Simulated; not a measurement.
Recipe of this trial structure of P: 4-connected net of one element (I4_1/amd, No. 141). Its size is a rough estimate.

```
P
1.0
    -4.78805    4.78805    2.23063
     4.78805   -4.78805    2.23063
     4.78805    4.78805   -2.23063
P
10
Direct
  0.98529 0.12002 0.86527
  0.87002 0.50475 0.63473
  0.87002 0.23529 0.36527
  0.76471 0.12998 0.63473
  0.49525 0.12998 0.36527
  0.25475 0.12002 0.13473
  0.87998 0.74525 0.86527
  0.87998 0.01471 0.13473
  0.50000 0.50000 0.00000
  0.25000 0.75000 0.50000
```

Theory: DFT PBE, scalar-relativistic, plane waves, PAW. Cutoff 420 eV, Gaussian smearing, Γ-centred meshes. Cell and atoms relax first on a coarse mesh and then on a finer one. In between, the cell is made exact in the group found at 0.06 Å. In metals the finer mesh still leaves noise of several meV/atom or more. The steps can't lower the symmetry of their start. No spin polarisation.

A guess keeps its type if space group and coordination stay and the shape of the cell changes little (axis ratios within about 15 %, angles within 6°); the volume may change.

Problem. Will the relaxed cell still be of the starting type?

Solution. It doesn't keep its type. The symmetry stays I4_1/amd (No. 141). The volume per atom grows by 140.4 %, from 20.5 to 49.2 Å³. The shortest distance goes from 2.12 Å (P–P) to 2.29 Å (P–P). The ratio c/a of the conventional cell changes by a factor of 0.62. Counting neighbours within 15 % of an atom's shortest distance, the start has P 4 and the end P 3/4. In detail, at the end P on a site of symmetry m is surrounded by 3 P at 2.29–2.33 Å and 2 P at 2.99–3.03 Å; around P on a site of symmetry -4m2 lie 4 P at 2.33 Å and 4 P at 2.99 Å.

```
CELL_PARAMETERS angstrom
-7.51671 7.51671 2.17561
7.51671 -7.51671 2.17561
7.51671 7.51671 -2.17561
ATOMIC_POSITIONS crystal
P 0.99209 0.09274 0.89935
P 0.84274 0.44339 0.60065
P 0.84274 0.24209 0.39935
P 0.75791 0.15726 0.60065
P 0.55661 0.15726 0.39935
P 0.19339 0.09274 0.10065
P 0.90726 0.80661 0.89935
P 0.90726 0.00791 0.10065
P 0.50000 0.50000 0.00000
P 0.25000 0.75000 0.50000
```

Energies count from the standard state of P at the same level. The references include black phosphorus.

Problem. At what energy does it end?

Solution. +0.42 eV/atom. So it is a metastable form at best.

The last run used a 10×10×10 mesh for its 10-atom cell and Gaussian smearing of 0.10 eV. No dispersion correction is applied, so the spacing and binding between layers, chains or molecules are poorly described. The reference form of P is held partly by dispersion forces, which this level lacks. Symmetry constrained the relaxation, so the result can be a saddle point. Another cell of P relaxed alike, in R-3m, lies 0.38 eV/atom lower, so this cell isn't the stable form at this level.

In counts of neighbours, a slash parts the counts of unlike sites.

Wall times, where recorded: PBE single point (10 atoms), 6.5 s; PBE cell relaxation (4 runs, 2 to 10 atoms), 84 s to 18 min each. They ran on one thread of Arm Neoverse V1 or Arm Neoverse V2. Launch command: `dft run input.yaml --threads 1 --pin off --max-ram 2560MiB --backend cpu --events-out ev --progress --plain --runs-dir out`. The times give a sense of scale, and aren't a controlled comparison. The hosts were shared with other jobs. The program was a development build.
